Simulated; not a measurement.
**Run, InP**

Input file of the program:

```yaml
crystal:
  lattice:
    - [5.245071, 0.0, 0.0]
    - [0.0, 5.245071, 0.0]
    - [0.0, 0.0, 5.245071]
  atoms:
    - { symbol: P, position: [0.842, 0.842, 0.842] }
    - { symbol: P, position: [0.658, 0.158, 0.342] }
    - { symbol: P, position: [0.342, 0.658, 0.158] }
    - { symbol: P, position: [0.158, 0.342, 0.658] }
    - { symbol: In, position: [0.135, 0.135, 0.135] }
    - { symbol: In, position: [0.365, 0.865, 0.635] }
    - { symbol: In, position: [0.635, 0.365, 0.865] }
    - { symbol: In, position: [0.865, 0.635, 0.365] }
  symmetry: { tolerance: 0.0003 }
kpoints:
  mp_grid: { grid: [5, 5, 5], shift: [0, 0, 0] }
  band_path:
    path:
      - [0.0, 0.0, 0.0]
      - [0.0, 0.5, 0.0]
      - [0.5, 0.5, 0.0]
      - [0.0, 0.0, 0.0]
      - [0.5, 0.5, 0.5]
      - [0.0, 0.5, 0.0]
    npoints: 10
magnetization:
  spin_polarized: false
scf:
  occupations: { method: methfessel_paxton, width: 0.0184 }
  lower_state_search: "off"
  max_iter: 200
hamiltonian:
  pseudopotentials: { kind: paw }
  xc: pbe
basis:
  ecutwfc: 420
  fft_grid_basis: typed
output:
  forces: true
  stress: true
  eigenvalues: true
  bader: true
  populations: true
  elf: true
  write_potential: true
  volumetric_format: npy
  dos:
    e_range: [-12, 8]
    de: 0.05
    projected: { site_lists: { In: [In], P: [P] } }
checkpoint:
  read: saved_state
```

The saved state is an earlier solution for the same cell, perhaps on another mesh. 

Output (shortened):

```
SCF iter   1: F=—  Δρ=1.92e-3  dr2=7.97e-3
SCF iter   2: F=—  S|Δr|=    0.00e0  Δρ=1.07e-3  dr2=2.42e-3
SCF iter   3: F=—  S|Δr|=    0.00e0  Δρ=1.20e-4  dr2=2.74e-5
SCF iter   4: F=—  S|Δr|=    0.00e0  Δρ=3.07e-5  dr2=8.58e-7
SCF iter   5: F=-25410.0262 eV  S|Δr|=    0.00e0  Δρ=5.14e-6  dr2=4.84e-8
Free energy (F): -25410.0262 eV
Harris-Foulkes:  -25410.0262 eV  (|F-HF|=1.58e-8)
Internal energy: -25410.0255 eV  (E = F + TS)
E sigma→0 (E₀):  -25410.0260 eV
Entropy (-TS):   -0.0008 eV (-0.097 meV/atom)
Fermi energy:    12.0575 eV
--- Forces (eV/Å), atoms counted from 1 ---
  atom   1  P     -0.8186    -0.8186    -0.8186
  atom   2  P      0.8186     0.8186    -0.8186
  atom   3  P     -0.8186     0.8186     0.8186
  atom   4  P      0.8186    -0.8186     0.8186
  atom   5  In     0.4806     0.4806     0.4806
  atom   6  In    -0.4806    -0.4806     0.4806
  atom   7  In     0.4806    -0.4806    -0.4806
  atom   8  In    -0.4806     0.4806    -0.4806
--- Stress (GPa, compression-positive) ---
       14.9168       0.0000       0.0000
        0.0000      14.9168       0.0000
        0.0000       0.0000      14.9168
  P = ⅓ Tr σ = 14.9168 GPa (149.168 kbar)
--- Löwdin populations: 8 sites ---
  site symbol       q [e]
     0      P      5.0993
     1      P      5.0993
     2      P      5.0993
     3      P      5.0993
     4     In     12.8084
     5     In     12.8084
     6     In     12.8084
     7     In     12.8084
  spilling = 0.0051 (of n_electrons = 72.0000)
```

Origin: a known structure type with other elements, at an estimated volume, so it need not be a known compound.

Timing: the run behind this (8 atoms in its input) took 87 s (wall time) on one thread (processor not recorded). The program was a development build.
